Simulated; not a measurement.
These are results of DFT PBE, scalar-relativistic, plane waves, PAW, and for the lanthanide a 4f-in-core norm-conserving potential, in the program, not measurements. All cells share a 690 eV cutoff and Γ-centred k meshes spaced about 0.3 Å⁻¹ or finer (0.25 for metals, 2π included). No spin polarisation.

These are static total energies at zero pressure.

Compare these two cells of K3TmBi, each relaxed at this level.

A.

```
K Tm Bi
1.0
     6.97420    0.00000    0.00000
     0.00000    6.97420    0.00000
     0.00000    0.00000    5.94772
K Tm Bi
3 1 1
Direct
  0.00000 0.00000 0.00000
  0.50000 0.00000 0.50000
  0.00000 0.50000 0.50000
  0.50000 0.50000 0.00000
  0.50000 0.50000 0.50000
```

B.

```
K Tm Bi
1.0
     7.72920    0.00000    0.00000
    -3.86460    6.69368    0.00000
     0.00000    0.00000    5.83063
K Tm Bi
3 1 1
Direct
  0.50000 0.00000 0.50000
  0.00000 0.50000 0.50000
  0.50000 0.50000 0.50000
  0.00000 0.00000 0.00000
  0.00000 0.00000 0.50000
```

Task: Which would you expect to be lower, and how large is the difference?

Result: A is lower, by 135 meV/atom. A has space group P4/mmm (No. 123), 57.9 Å³/atom and no gap on its mesh; B has space group P6/mmm (No. 191), 60.3 Å³/atom and no gap. Counting all near atoms (those within 1.25 times the shortest distance at each site; a plus sign parts nearer from farther groups; a slash parts the counts of unlike sites), A has K 2/12, Tm 2, Bi 2+4 and B has K 6, Tm 2, Bi 2. The denser one is the lower, and pressure would at first widen the difference. In A, K on a site of symmetry 4/mmm has 8 K at 4.58 Å and 4 Tm at 4.93 Å; Tm is surrounded by 2 Bi at 2.97 Å, 8 K at 4.58 Å and 4 K at 4.93 Å; Bi has 2 Tm at 2.97 Å and 4 K at 3.49 Å; 1 more site not described. In B, around K lie 4 K at 3.86 Å and 2 Bi at 3.86 Å; Tm has 2 Bi at 2.92 Å; around Bi lie 2 Tm at 2.92 Å and 6 K at 3.86 Å. Both come from trial cells of a structure search.

These runs have no spin–orbit coupling, which can matter for Bi. Cells relaxed within their symmetry can be saddle points.

The lanthanide is trivalent by construction, without f bands, f moments or other valences.

Wall time of the runs, where recorded: PBE cell relaxation (2 runs, 5 atoms), 2.4 to 7.5 min each on one thread; PBE phonon run, 7.7 min on 3 threads. They ran on Arm Neoverse V1. Launch command of the longest: `dft run input.yaml --threads 3 --pin off --max-ram 8448MiB --backend cpu --events-out ev --progress --plain --runs-dir out`. Each time covers all that its run computed. The hosts were shared, so the times are rough. The program was a development build.
